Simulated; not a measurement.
# RaI2 (CdI2 type): other levels of theory at one geometry

An exercise on one series of results from a longer session: the logs are not shown, and one member is left open.

Computed with an electronic-structure code (DFT at several levels, plane waves, PAW, unless a step's input says otherwise).

8 further runs of the same task are left out: 1 that didn't finish, 7 set aside as unsound or not needed.

### The starting structure

Symmetry: P-3m1, No. 164, trigonal system. The conventional cell has a = 5.353 Å, b = 5.353 Å, c = 8.591 Å, α = 90.00°, β = 90.00°, γ = 120.00°. Ra (site symmetry -3m) is surrounded by 6 I at 3.57 Å. I (site symmetry 3m) is surrounded by 3 Ra at 3.57 Å.

Coordinates:

```
Ra I
1.0
     5.35290    0.00000    0.00000
    -2.67645    4.63574    0.00000
     0.00000    0.00000    8.59095
Ra I
1 2
Cartesian
  0.0000 0.0000 0.0000
  0.0000 3.0905 1.7855
  2.6764 1.5452 6.8055
```

This cell comes from an earlier session at PBE: 71.061 Å³/atom at -0.01 GPa, on a 6×6×4 mesh, gap on the mesh 3.99 eV.

Levels to run: PBE+SOC; r²SCAN; PBEsol; LDA. Hardware: 2 threads of an x86-64 CPU, shared host.

Set-up of the first run:

Input file input.yaml:

```yaml
crystal:
  lattice:
    - [5.3528967866, 0.0, 0.0]
    - [-2.6764483933, 4.635744601, 0.0]
    - [0.0, 0.0, 8.5909525545]
  atoms:
    - { symbol: Ra, position: [0.0, 0.0, 0.0] }
    - { symbol: I, position: [0.3333333333, 0.6666666667, 0.2078325772] }
    - { symbol: I, position: [0.6666666667, 0.3333333333, 0.7921674228] }
basis:
  ecutwfc: 600
  ecutrho_ratio: 5
kpoints:
  mp_grid: { grid: [6, 6, 4] }
hamiltonian:
  xc: pbe
scf:
  occupations: { method: gaussian, width: 0.05 }
output:
  forces: true
  stress: true
  eigenvalues: true
  populations: true
  dos: { projected: true, de: 0.02 }
magnetization:
  noncollinear: true
  spin_orbit: true
```

Among the steps run: PBE+SOC; r²SCAN; PBEsol; LDA.

One table of the session follows, with a row left open; its other results are not shown here.

```
  level  gap on the mesh (eV)  pressure (GPa)
    PBE                  3.99             0.0
    LDA                  3.71            -1.2
 PBEsol                     ?               ?
PBE+SOC                  3.75             0.0
 r²SCAN                  4.66            -0.1
```

Estimate the missing values for PBEsol.

The run gave: gap on the mesh (eV): 3.94; pressure (GPa): -0.7. In the column «gap on the mesh (eV)» it lies between PBE+SOC (3.75) and PBE (3.99).

The pressure runs from -1.2 GPa (LDA) to 0.0 GPa (PBE); a negative pressure means that level wants a smaller cell, a positive one a larger cell. The gap is widest with r²SCAN (4.66 eV) and narrowest with LDA (3.71 eV). Total energies of different levels have different zeros and can't be compared.

Wall time of the runs with 3 atoms in the input: LDA single point, 26 s; PBEsol single point, 27 s; r2SCAN single point, 49 s; PBE single point, 2.1 min; PBE single point with spin-orbit coupling, 3.8 min. They ran on 2 threads of Arm Neoverse N1. Launch command: `dft run input.yaml --threads 2 --pin off --max-ram 3072MiB --backend cpu --events-out ev --progress --plain --runs-dir out`. The times give a sense of scale, and aren't a controlled comparison. The machines were shared, so the times are rough. The program was a development build.
